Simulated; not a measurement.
# LaMg (110): surface energy and levels

This session takes LaMg and sets out to compute energy, relaxation and work function or band edges of the (110) face.

Method: DFT PBEsol, scalar-relativistic, plane waves, PAW.

3 further runs of the same task are left out: 2 that didn't finish, 1 set aside as unsound or not needed.

## (1) The starting structure

The structure is cubic, space group Pm-3m (No. 221). Conventional cell: a = 3.906 Å, b = 3.906 Å, c = 3.906 Å, α = 90.00°, β = 90.00°, γ = 90.00°. La (site symmetry m-3m) has 8 Mg at 3.38 Å as nearest neighbours. Mg (site symmetry m-3m) is surrounded by 8 La at 3.38 Å.

Structure file:

```
La Mg
1.0
     3.90560    0.00000    0.00000
     0.00000    3.90560    0.00000
     0.00000    0.00000    3.90560
La Mg
1 1
Cartesian
  0.0000 0.0000 0.0000
  1.9528 1.9528 1.9528
```

This cell was relaxed beforehand with the same method: volume 29.79 Å³/atom, gap on the mesh none (metal).

## (2) The bulk in the cell of the plane

input.yaml

```yaml
crystal:
  lattice:
    - [3.905598822, 0.0, 0.0]
    - [0.0, 5.5233508233, 0.0]
    - [0.0, 2.7616754117, 2.7616754117]
  atoms:
    - { symbol: La, position: [0.0, 0.0, 0.0] }
    - { symbol: Mg, position: [0.5, 0.5, 0.0] }
basis:
  ecutwfc: 420
kpoints:
  mp_grid: { grid: [9, 6, 12] }
hamiltonian:
  xc: pbesol
scf:
  occupations: { method: gaussian, width: 0.1 }
output:
  forces: true
  stress: true
  eigenvalues: true
```

Started as:

```bash
$ dft run input.yaml --threads 2 --pin off --max-ram 5632MiB --backend cpu --events-out ev --progress --plain --runs-dir out
```

What it wrote, cut to the lines that bear on the results:

```text
Warning: crystal.symmetry: narrowed to the stabiliser of the k-point mesh — unitary ops 48 → 16; excluded 32 operations that carry a point of the 9×6×12 mesh (shift [0, 0, 0]) off the mesh (the run samples exactly the mesh kpoints.mp_grid names, as under crystal.symmetry.detect: false, [...]
Warning: RAYON_NUM_THREADS=2 ignored (pool sized by the plan → 2); use --threads N
[...]
Pseudopotentials: kind: paw
Pseudopotential: La, paw, valence charge 11, recommended cutoff 420 eV (normal), La.paw
Pseudopotential: Mg, paw, valence charge 10, recommended cutoff 420 eV (normal), Mg.paw
Functional definition: PBEsol
[...]
Crystal: 2 atoms, lattice volume = 59.575 Å³
Basis set: ecut = 420 eV, 1189 PW (Γ), exchange–correlation on 54×80×54 points (8 copies of the dense FFT grid, shifted against one another)
Bands: 15, of which v1, the nominal top of the filled ones, is band 11 counted from 1 (10 counted from 0)
Symmetry: 16 space group operations
k-points: 80 of 648
[...]
SCF iter   1: F=—  HF=-8073.520489 eV  |F-HF|=—  |Δ(HF+E_count)|=         —  Δρ=2.08e-3  dr2=1.26e-3  ethr=1.77e-3  ⟨swp⟩=3.9  Hψ=5185  notcnv=0
[...]
SCF iter   6: F=-8073.519838 eV  HF=-8073.519838 eV  |F-HF|=3.99e-10  |Δ(HF+E_count)|=   5.73e-9  Δρ=1.86e-6  dr2=2.44e-9  ethr=4.76e-10  ⟨swp⟩=6.4  Hψ=5663  notcnv=0
[...]
SCF converged after 6 iterations
Free energy (F): -8073.519838 eV
[...]
E sigma→0 (E₀):  -8073.515358 eV
Entropy (-TS):   -0.008960 eV (-4.480 meV/atom)
Fermi energy:    8.823171 eV
[...]
--- Forces (eV/Å), atoms counted from 1 ---
  atom   1  La    -0.00000000    -0.00000000     0.00000000
  atom   2  Mg     0.00000000    -0.00000000     0.00000000
[...]
--- Stress (GPa, compression-positive) ---
        0.087596      -0.000000       0.000000
       -0.000000       0.066114      -0.000000
        0.000000      -0.000000       0.066114
  P = ⅓ Tr σ = 0.0733 GPa (0.733 kbar)
--- Band table (eV; the first three rows and the last of 80) ---
  k-point 0: bands = ["-66.2634", "-33.2088", "-33.2088", "-33.2060", "-23.9610", "-7.3981", "-7.3961", "-7.3961", "3.9685", "8.2003", "8.2019", "10.5072", "10.5072", "10.5074", "10.5788"]
[...]
```

Wall time 1.5 s (2 threads of INTEL XEON PLATINUM 8581C at 2.10GHz (Emerald Rapids), shared host); peak memory 0.44 GiB.

The bulk reference has the slab's in-plane cell, mesh and smearing. Its energy with the smearing taken to zero: -4036.7577 eV/atom.

## (3) The (110) slab

Planes are indexed in the bulk's conventional cell (Pm-3m (No. 221)), a = 3.906 Å, b = 3.906 Å, c = 3.906 Å, α = 90.00°, β = 90.00°, γ = 90.00°.

The slab is a (110) slab, 8.3 Å thick as cut, with 15 Å of vacuum; its outer planes are LaMg (top) and LaMg (bottom).

The slab as cut. Its planes from the bottom up:

| plane | atoms per cell | height over the lowest (Å) |
| --- | --- | --- |
| 1 | LaMg | 0.00 |
| 2 | LaMg | 2.76 |
| 3 | LaMg | 5.52 |
| 4 | LaMg | 8.29 |

## (4) The slab as cut, atoms at the bulk's places

A dipole layer in the vacuum cancels the field that periodic copies would set up if the slab's two faces differ.

input.yaml

```yaml
crystal:
  lattice:
    - [3.905598822, 0.0, 0.0]
    - [0.0, 5.5233508233, 0.0]
    - [0.0, 0.0, 23.285026235]
  atoms:
    - { symbol: La, position: [0.0, 0.5, 0.3220954069] }
    - { symbol: Mg, position: [0.5, 0.0, 0.3220954069] }
    - { symbol: La, position: [0.0, 0.0, 0.440698469] }
    - { symbol: Mg, position: [0.5, 0.5, 0.440698469] }
    - { symbol: La, position: [0.0, 0.5, 0.559301531] }
    - { symbol: Mg, position: [0.5, 0.0, 0.559301531] }
    - { symbol: La, position: [0.0, 0.0, 0.6779045931] }
    - { symbol: Mg, position: [0.5, 0.5, 0.6779045931] }
basis:
  ecutwfc: 420
kpoints:
  mp_grid: { grid: [9, 6, 1] }
hamiltonian:
  xc: pbesol
scf:
  occupations: { method: gaussian, width: 0.1 }
output:
  forces: true
  eigenvalues: true
efield:
  axis: 3
  dipole_correction: true
  ramp_width: 0.04
```

Started as:

```bash
$ dft run input.yaml --threads 2 --pin off --max-ram 5632MiB --backend cpu --events-out ev --progress --plain --runs-dir out
```

What it wrote:

```text
Warning: RAYON_NUM_THREADS=2 ignored (pool sized by the plan → 2); use --threads N
Engine: dft, x86_64-unknown-linux-gnu
[... 4 set-up lines as earlier in the session ...]
  exchange = pbesol_x
  correlation = pbesol_c
Crystal: 8 atoms, lattice volume = 502.304 Å³
Basis set: ecut = 420 eV, 9859 PW (Γ), exchange–correlation on 54×80×320 points (8 copies of the dense FFT grid, shifted against one another)
Bands: 51, of which v1, the nominal top of the filled ones, is band 42 counted from 1 (41 counted from 0)
Symmetry: 4 space group operations
k-points: 20 of 54
Non-local potential: La, projectors of the file, l = 0: 3, l = 1: 2, l = 2: 2, l = 3: 3
Non-local potential: Mg, projectors of the file, l = 0: 3, l = 1: 2, l = 2: 1
PAW form: soft (Blöchl's): semilocal exchange-correlation on the pseudo side does not see the compensation charge
PAW frozen core: La, regenerated for the run's functional, and the local potential with it (the file was generated under x = pbe(κ = 0.804, μ = 0.2195149727645171), c = pbe(β = 0.06672455060314922))
PAW frozen core: Mg, regenerated for the run's functional, and the local potential with it (the file was generated under x = pbe(κ = 0.804, μ = 0.2195149727645171), c = pbe(β = 0.06672455060314922))
PAW one-centre angular grid: La, 590 points (default); XC on 64 Gauss nodes
PAW one-centre angular grid: Mg, 110 points (default); XC on 64 Gauss nodes
Initial density: superposition of atomic densities (neutral atoms: chi_scale 0, normalization atom), corrected by the library's trained network
Initial wavefunctions: pseudopotential atomic-orbital guess
Functional: x = pbesol(κ = 0.804, μ = 0.12345679012345678), c = pbesol(β = 0.046)
SCF iter   1: F=—  HF=-32291.671550 eV  |F-HF|=—  |Δ(HF+E_count)|=         —  Δρ=2.90e-3  dr2=5.43e-1  ethr=1.77e-3  p=0.000 e·Å  D=8.00e-14 V/Å  ΔV_dip=-0.00 eV  dr2_dipole=2.85e-6  V_vac-E_F(+/−)=3.13/3.13 eV  ⟨swp⟩=11.2  Hψ=5155  notcnv=0
efield: sawtooth ramp at fractional position 0.9800 (placed from the atoms, in the widest stretch of the axis that holds none; the zero of the levels goes with the place), width 0.0400; the density the first Hamiltonian is built on has a dipole p = 0.000 e·Å; the dipole correction subtracts the counter field D = 8.00e-14 V/Å, which shifts the + side's vacuum level by -0.00 eV against the − side's; the planar-averaged density in the ramp window peaks in size at 1.8e-5 e/Å³
preconditioner: auto → LDOS  [metal: Δε(μ)=0.005 eV  Ē_g=2.211 eV  σ=0.100 eV  W_gap=0.03  n_scr=70 (ndim 8)  ℏωp=7.4 eV  f_vac=0.447  D(μ)=9.67/eV (n_scr^D=48)  β→1.0]
SCF iter   2: F=—  HF=-32291.651842 eV  |F-HF|=—  |Δ(HF+E_count)|=   1.97e-2  Δρ=1.24e-3  dr2=2.19e-2  ethr=6.46e-4  p=0.000 e·Å  D=3.94e-5 V/Å  ΔV_dip=-0.00 eV  dr2_dipole=4.22e-6  V_vac-E_F(+/−)=3.24/3.24 eV  ⟨swp⟩=5.2  Hψ=1641  notcnv=0  defer=26
SCF iter   3: F=—  HF=-32291.649535 eV  |F-HF|=—  |Δ(HF+E_count)|=   2.31e-3  Δρ=3.45e-4  dr2=1.00e-3  ethr=2.60e-5  p=0.000 e·Å  D=1.21e-5 V/Å  ΔV_dip=-0.00 eV  dr2_dipole=6.07e-8  V_vac-E_F(+/−)=3.24/3.24 eV  ⟨swp⟩=2.5  Hψ=1584  notcnv=0  defer=25
SCF iter   4: F=—  HF=-32291.649637 eV  |F-HF|=—  |Δ(HF+E_count)|=   1.03e-4  Δρ=1.60e-4  dr2=4.65e-4  ethr=1.20e-6  p=0.000 e·Å  D=4.48e-6 V/Å  ΔV_dip=-0.00 eV  dr2_dipole=5.47e-9  V_vac-E_F(+/−)=3.25/3.25 eV  ⟨swp⟩=2.1  Hψ=1500  notcnv=0  defer=24
SCF iter   5: F=—  HF=-32291.649596 eV  |F-HF|=—  |Δ(HF+E_count)|=   4.10e-5  Δρ=6.14e-5  dr2=4.73e-5  ethr=5.53e-7  p=0.000 e·Å  D=9.30e-8 V/Å  ΔV_dip=-0.00 eV  dr2_dipole=1.05e-8  V_vac-E_F(+/−)=3.25/3.25 eV  ⟨swp⟩=2.0  Hψ=1442  notcnv=0  defer=24
SCF iter   6: F=—  HF=-32291.649360 eV  |F-HF|=—  |Δ(HF+E_count)|=   2.37e-4  Δρ=1.56e-5  dr2=3.52e-6  ethr=5.63e-8  p=-0.000 e·Å  D=-2.89e-9 V/Å  ΔV_dip=0.00 eV  dr2_dipole=1.29e-9  V_vac-E_F(+/−)=3.25/3.25 eV  ⟨swp⟩=2.1  Hψ=1482  notcnv=0  defer=21
SCF iter   7: F=—  HF=-32291.649361 eV  |F-HF|=—  |Δ(HF+E_count)|=   1.04e-6  Δρ=4.99e-6  dr2=1.33e-6  ethr=4.19e-9  p=0.000 e·Å  D=5.17e-8 V/Å  ΔV_dip=-0.00 eV  dr2_dipole=5.18e-12  V_vac-E_F(+/−)=3.25/3.25 eV  ⟨swp⟩=2.8  Hψ=1560  notcnv=0  defer=21
SCF iter   8: F=—  HF=-32291.649361 eV  |F-HF|=—  |Δ(HF+E_count)|=   1.68e-9  Δρ=2.21e-6  dr2=1.24e-7  ethr=1.58e-9  p=0.000 e·Å  D=8.71e-8 V/Å  ΔV_dip=-0.00 eV  dr2_dipole=5.00e-12  V_vac-E_F(+/−)=3.25/3.25 eV  ⟨swp⟩=1.9  Hψ=1065  notcnv=0  defer=21
SCF iter   9: F=-32291.649361 eV  HF=-32291.649361 eV  |F-HF|=2.04e-9  |Δ(HF+E_count)|=   6.31e-9  Δρ=5.30e-7  dr2=2.67e-9  ethr=1.19e-10  p=0.000 e·Å  D=5.54e-8 V/Å  ΔV_dip=-0.00 eV  dr2_dipole=3.26e-12  V_vac-E_F(+/−)=3.25/3.25 eV  ⟨swp⟩=28.1  Hψ=5727  notcnv=0
SCF 1 converged in 9 iterations: F = -32291.649361 eV  dr2 = 2.67e-9
SCF converged after 9 iterations
Free energy (F): -32291.649361 eV
Harris-Foulkes:  -32291.649361 eV  (|F-HF|=2.04e-9)
Internal energy: -32291.604431 eV  (E = F + TS)
E sigma→0 (E₀):  -32291.626896 eV
Entropy (-TS):   -0.044929 eV (-5.616 meV/atom)
Fermi energy:    2.603938 eV
Dipole field:    D = -0.000001 V/Å  (p = -0.000004 e·Å, saw-weighted, corrected)
Work function:   Φ+ = 3.2550 eV   Φ− = 3.2550 eV
Levels:          The Fermi level and band energies are counted from a zero that moves with the ramp; work functions are not
--- Per-component energies (eV) ---
  E_band       = -2087.721187
  E_kinetic    = 1064.889857
  E_local      = -40922.661923  (includes V_loc(G=0)·N_el)
  E_nonlocal   = 772.042845
  E_hartree    = 19045.902730
  E_xc         = -661.171746
  E_vxc        = -728.520713  (∫ρ·V_xc dr)
  E_paw        = -22437.965555  (= ΣΔE_a)
  E_vpaw       = -365.282994  (= ΣTr[D̂ρ^β])
  E_aug_tail   = -0.000005  (compensation charges beyond the density's cutoff)
  E_efield     = 0.000000  (sawtooth field / dipole correction)
  E_vefield    = 0.000000  (∫n·V_field dr)
  E_ewald      = 10846.445880
  E_core_change = 0.913487  (= ΣΔE_core)
  E_smearing   = -0.044929  (= −TS)
  E_closure    = -0.000000  (closes the sum)
  Σ components = -32291.649361   (vs F -32291.649361, Δ=0.00e0)
--- Forces (eV/Å), atoms counted from 1 ---
  atom   1  La     0.00000000    -0.00000000     0.16731528
  atom   2  Mg     0.00000000    -0.00000000    -0.00542702
  atom   3  La    -0.00000000    -0.00000000     0.13511892
  atom   4  Mg     0.00000000     0.00000000    -0.05702638
  atom   5  La     0.00000000    -0.00000000    -0.13511898
  atom   6  Mg    -0.00000000    -0.00000000     0.05702607
  atom   7  La    -0.00000000     0.00000000    -0.16731497
  atom   8  Mg    -0.00000000     0.00000000     0.00542751
  max |Σ_I F_I| component: 4.18e-7 eV/Å
--- Band table (eV; the first three rows and the last of 20) ---
  k-point 0: bands = ["-72.7985", "-72.7985", "-72.3734", "-72.3734", "-39.7522", "-39.7522", "-39.7399", "-39.7399", "-39.7380", "-39.7380", "-39.3261", "-39.3254", "-39.3146", "-39.3140", "-39.3139", "-39.3139", "-30.6533", "-30.6533", "-30.1482", "-30.1072", "-14.4161", "-14.4108", "-14.3630", "-14.3521", "-13.9885", "-13.9883", "-13.9683", "-13.9289", "-13.7340", "-13.6998", "-13.5773", "-13.5239", "-1.9660", "-1.3066", "-0.4669", "-0.1952", "1.7706", "1.8816", "2.0445", "2.1357", "2.1447", "2.5736", "2.9581", "3.1196", "3.2225", "3.4034", "3.5692", "3.5914", "3.6237", "3.7884", "3.8166"]
  k-point 1: bands = ["-72.7985", "-72.7985", "-72.3734", "-72.3734", "-39.7522", "-39.7522", "-39.7399", "-39.7399", "-39.7380", "-39.7380", "-39.3261", "-39.3255", "-39.3145", "-39.3140", "-39.3139", "-39.3139", "-30.6530", "-30.6529", "-30.1455", "-30.1100", "-14.4219", "-14.4142", "-14.3716", "-14.3657", "-13.9879", "-13.9878", "-13.9653", "-13.9437", "-13.7156", "-13.6960", "-13.5740", "-13.5277", "-1.7737", "-1.1314", "-0.2914", "-0.0515", "1.5145", "1.5967", "2.0312", "2.1077", "2.2326", "2.5534", "3.0204", "3.0384", "3.1761", "3.3268", "3.5818", "3.6443", "3.6723", "3.7963", "3.8241"]
  k-point 2: bands = ["-72.7985", "-72.7985", "-72.3734", "-72.3734", "-39.7522", "-39.7522", "-39.7399", "-39.7399", "-39.7380", "-39.7380", "-39.3260", "-39.3256", "-39.3144", "-39.3140", "-39.3140", "-39.3139", "-30.6523", "-30.6523", "-30.1381", "-30.1176", "-14.4359", "-14.4177", "-14.3998", "-14.3809", "-13.9869", "-13.9869", "-13.9655", "-13.9623", "-13.6885", "-13.6851", "-13.5649", "-13.5381", "-1.2403", "-0.6417", "0.0928", "0.1954", "0.8951", "1.1993", "1.6675", "2.1071", "2.3881", "2.5167", "2.7829", "2.9780", "3.3432", "3.3497", "3.5661", "3.6737", "3.7666", "3.8015", "3.8175"]
  k-point 19: bands = ["-72.7985", "-72.7985", "-72.3733", "-72.3733", "-39.7521", "-39.7521", "-39.7397", "-39.7397", "-39.7394", "-39.7394", "-39.3257", "-39.3257", "-39.3154", "-39.3154", "-39.3141", "-39.3141", "-30.6143", "-30.6143", "-30.0887", "-30.0887", "-14.4894", "-14.4894", "-14.3666", "-14.3666", "-14.3231", "-14.3231", "-14.0768", "-14.0768", "-13.8952", "-13.8952", "-13.6209", "-13.6209", "-0.1137", "-0.1137", "0.2139", "0.2139", "1.9993", "1.9993", "2.2934", "2.2934", "2.6235", "2.6235", "2.9522", "2.9522", "3.2427", "3.2427", "3.5334", "3.5334", "3.6331", "3.6331", "3.7852"]
```

Wall time 20 s (2 threads of INTEL XEON PLATINUM 8581C at 2.10GHz (Emerald Rapids), shared host); peak memory 0.89 GiB.

Read from this run: work function 3.26 eV.

Plane-averaged electrostatic potential energy of an electron across the slab, counted from the Fermi level:

z (Å), V (eV) and a bar:
```
     1.75       3.26 ##############################
     2.04       3.26 ##############################
     2.62       3.25 ##############################
     2.91       3.25 ##############################
     3.49       3.25 ##############################
     3.78       3.24 ##############################
     4.07       3.22 ##############################
     4.66       3.14 ##############################
     4.95       3.04 ##############################
     5.24       2.87 #############################
     5.82       2.04 ############################
     6.11       1.12 ##########################
     6.69      -3.50 ################
     6.99      -7.74 #######
     7.28     -11.06 #
     7.86      -9.51 ####
     8.15      -5.29 ############
     8.73       0.28 ########################
     9.02       0.33 ########################
     9.31      -1.38 ####################
     9.90      -9.24 ####
    10.19     -11.37 
    10.77      -7.29 ########
    11.06      -3.02 #################
    11.35      -0.24 #######################
    11.93      -0.24 #######################
    12.22      -3.02 #################
    12.52      -7.29 ########
    13.10     -11.37 
    13.39      -9.24 ####
    13.97      -1.38 ####################
    14.26       0.33 ########################
    14.55       0.28 ########################
    15.14      -5.29 ############
    15.43      -9.51 ####
    16.01     -11.06 #
    16.30      -7.74 #######
    16.59      -3.50 ################
    17.17       1.12 ##########################
    17.46       2.04 ############################
    18.05       2.87 #############################
    18.34       3.04 ##############################
    18.63       3.14 ##############################
    19.21       3.22 ##############################
    19.50       3.24 ##############################
    19.79       3.25 ##############################
    20.37       3.25 ##############################
    20.67       3.25 ##############################
    21.25       3.26 ##############################
    21.54       3.26 ##############################
```

(Continued in part 2 of 2.)
